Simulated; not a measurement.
# Defects and dopants in GdCu2Si2

Calculated with a plane-wave PAW code (scalar-relativistic, PAW set soft_2), not measured. The host crystal, relaxed (Kohn–Sham gap 0.00 eV):

```cif
data_structure
_symmetry_space_group_name_H-M 'P 1'
_symmetry_Int_Tables_number 1
_cell_length_a 5.7345
_cell_length_b 5.7345
_cell_length_c 5.7345
_cell_angle_alpha 139.040
_cell_angle_beta 139.040
_cell_angle_gamma 59.313
_cell_volume 80.24
loop_
_atom_site_label
_atom_site_type_symbol
_atom_site_fract_x
_atom_site_fract_y
_atom_site_fract_z
_atom_site_occupancy
Gd1 Gd 0.00000 0.00000 0.00000 1
Cu1 Cu 0.75000 0.25000 0.50000 1
Cu2 Cu 0.25000 0.75000 0.50000 1
Si1 Si 0.38127 0.38127 0.00000 1
Si2 Si 0.61873 0.61873 0.00000 1
```

Atoms are relaxed in small periodic supercells at the host's cell. Formation energies are those of the neutral defect, with atoms from and to the elements' standard states and no corrections; they are left out where an element with a U changes, an open 4f shell is known to end too high at times, atoms moved far or the cell holds a carrier in a band. Distances are those to the atoms of the nearest element, out to 1.25 times the shortest (mean and range); atoms of other elements can lie among them. They are left out where the atom moved off its site or the cell is too small to hold the shell. Moments under 0.05 μB aren't shown.

| defect | method | host atoms | formation energy (eV) | nearest element, host → defect (Å) | notes |
| --- | --- | --- | --- | --- | --- |
| Gd on a Cu site + Cu on a Gd site | PBE | 20 | – | – | a |
| Li interstitial | PBE | 20 | 2.56 | 2 Gd: 2.05 → 2.29 | b |
| Mg on a Cu site | PBE | 20 | ? | ? | – |
| Si vacancy | PBE | 20 | 2.19 | 1 Si: 2.37 → 2.25 | – |

Notes: a, atoms moved by 0.8 Å or more, so the name tells the start and not the end, and no energy is given; b, one start site alone, and another structure may lie lower.

What does the calculation give for the withheld row?

formation energy (eV): 0.88; nearest element, host → defect (Å): 4 Si: 2.40 → 2.51.

Among the PBE rows the formation energy rises in the order Mg on a Cu site (0.88), Si vacancy (2.19), Li interstitial (2.56).

Caveats: Gd without a U keeps its half-filled shell, but its 4f levels lie too near the Fermi level; one start alone; open f or d shells may hold a state above the lowest; small cells.

Wall-clock times, where recorded: PBE single point (4 runs, 20 atoms), 7.4 to 16 s each; PBE cell relaxation (8 runs, 5 atoms), 22 to 67 s each; PBE relaxation (4 runs, 19 to 21 atoms), 3.2 to 21 min each. They ran on 8 threads of various AMD EPYC, Arm Neoverse and Intel Xeon processors. Launch command: `dft run input.yaml --threads 8 --pin off --max-ram 14336MiB --backend cpu --events-out ev --progress --plain --runs-dir out`. Each time covers all that its run computed. The machines were shared, so the times are rough. The program was a development build.
